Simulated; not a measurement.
Method: DFT PBE, scalar-relativistic, plane waves, PAW. Settings: cutoff 420 eV, Γ-centred meshes spaced at most about 0.3 Å⁻¹, and about 0.25 Å⁻¹ or finer for metals (2π included), Gaussian smearing. No spin polarisation.

These are static total energies at zero pressure.

Question: Which of these relaxed structures of Te2I3 is the lowest in energy?
A.

```
Te I
1.0
     7.69587    0.00000    0.00000
     0.00000    7.69587    0.00000
     0.00000    0.00000    7.69587
Te I
4 6
Cartesian
  1.9240 1.9240 1.9240
  1.9240 5.7719 5.7719
  5.7719 5.7719 1.9240
  5.7719 1.9240 5.7719
  0.0000 3.8479 3.8479
  0.0000 3.8479 0.0000
  3.8479 0.0000 3.8479
  0.0000 0.0000 3.8479
  3.8479 0.0000 0.0000
  3.8479 3.8479 0.0000
```

B.

```
Te I
1.0
     5.99156    0.00000    0.00000
     0.00000    5.99156    0.00000
     0.00000    0.00000    5.99156
Te I
2 3
Direct
  0.50000 0.50000 0.50000
  0.00000 0.00000 0.00000
  0.50000 0.00000 0.00000
  0.00000 0.50000 0.00000
  0.00000 0.00000 0.50000
```

C.

```
Te I
1.0
     5.08263    0.00000    0.00000
     0.00000    5.08263    0.00000
     0.00000    0.00000    8.48528
Te I
2 3
Direct
  0.50000 0.00000 0.94574
  0.00000 0.50000 0.94574
  0.50000 0.00000 0.63008
  0.00000 0.50000 0.63008
  0.50000 0.50000 0.26410
```

D.

```
Te I
1.0
     4.04046    2.33276    4.84709
    -4.04046    2.33276    4.84709
     0.00000   -4.66553    4.84709
Te I
2 3
Direct
  0.33121 0.33121 0.33121
  0.66879 0.66879 0.66879
  0.26234 0.73766 0.00000
  0.00000 0.26234 0.73766
  0.73766 0.00000 0.26234
```

E.

```
Te I
1.0
     4.42921    2.55721    3.19667
    -4.42921    2.55721    3.19667
     0.00000   -5.11441    3.19667
Te I
2 3
Direct
  0.33106 0.33106 0.33106
  0.66894 0.66894 0.66894
  0.50000 0.00000 0.00000
  0.00000 0.50000 0.00000
  0.00000 0.00000 0.50000
```

Answer: E. The next of these, C, lies 85 meV/atom higher. Forms: E R-3m; C P4mm; D R32; B Pm-3m; A Pn-3m. Counting I atoms around Te (those within 1.25 times the shortest such distance or 1.15 times the sum of covalent radii; the shortest distance is added where it is long for a bond; a slash parts the counts of unlike sites): E has Te 3; C has Te 1; D has Te 3; B has Te 6/12 from 4.2 Å; A has Te 6 from 3.3 Å. All come from invented guesses. Even the lowest of the cells shown lies +0.06 eV/atom against the elements.

The k mesh leaves some 4 meV/atom of noise in the energy of each metallic cell. No dispersion correction is applied, so the spacing and binding between layers, chains or molecules are poorly described (P4mm, R32), and this can change margins and order among such cells. These runs have no spin–orbit coupling, which can matter for I and Te. In R-3m, P4mm, R32, Pm-3m an odd number of electrons in the primitive cell allows no gap without spin; a larger cell or a magnetic state could open one. Cells relaxed within their symmetry can be saddle points. Some structure types and database cells were kept out of the candidates from the start, so a known form may be missing.
